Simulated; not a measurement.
# Ionic part of the dielectric constant of CaBeNCl, mode by mode

Level of theory: DFT PBE, scalar-relativistic, plane waves, PAW. Cutoff 420 eV, 12×12×12 k-points (Γ-centred), fixed occupations. No spin polarisation. Phonons by linear response, acoustic sum rule imposed.

It takes space group R3m (No. 160, trigonal). The conventional cell has a = 3.237 Å, b = 3.237 Å, c = 19.830 Å, α = 90.00°, β = 90.00°, γ = 120.00°. Ca (site symmetry 3m) has 3 N at 2.45 Å and 3 Cl at 2.66 Å and 3 Be at 2.74 Å as nearest neighbours. Be (site symmetry 3m) is surrounded by 3 N at 1.92 Å. N (site symmetry 3m) is surrounded by 3 Be at 1.92 Å. Cl (site symmetry 3m) is surrounded by 3 Ca at 2.66 Å.

The cell was built by swapping an element in a database structure (itself possibly hypothetical) and relaxing; it need not be the stable form of this composition.

The primitive cell has V = 59.99 Å³ and ε∞,xx = 4.787. Each polar mode adds Δε = (4.92064×10⁷/V)·S/ν² along x, with S its oscillator strength in e²/amu, ν in cm⁻¹ and V in Å³.

Question: From these modes, find each Δε and ε0,xx.
```json
{"ν (cm⁻¹)": "154.9", "S_xx (e²/amu)": "0.05929"}
{"ν (cm⁻¹)": "254.4", "S_xx (e²/amu)": "0.0286"}
{"ν (cm⁻¹)": "367.6", "S_xx (e²/amu)": "1.133"}
```

Answer:
| ν (cm⁻¹) | Δε |
| --- | --- |
| 154.9 | 2.03 |
| 254.4 | 0.36 |
| 367.6 | 6.88 |

The sum is 9.270, so ε0,xx = 14.06; the run's tensor has 14.06.

Question: Where do the longitudinal modes lie for a wave vector along x?

Answer: At 166, 257, 583 cm⁻¹. The Lyddane–Sachs–Teller product Π(ν_LO/ν_TO)² = 2.94 matches ε0/ε∞ = 2.94.

Cost: the PBE phonon run behind this took 9.2 min of wall time on one thread (processor not recorded). The program was a development build.
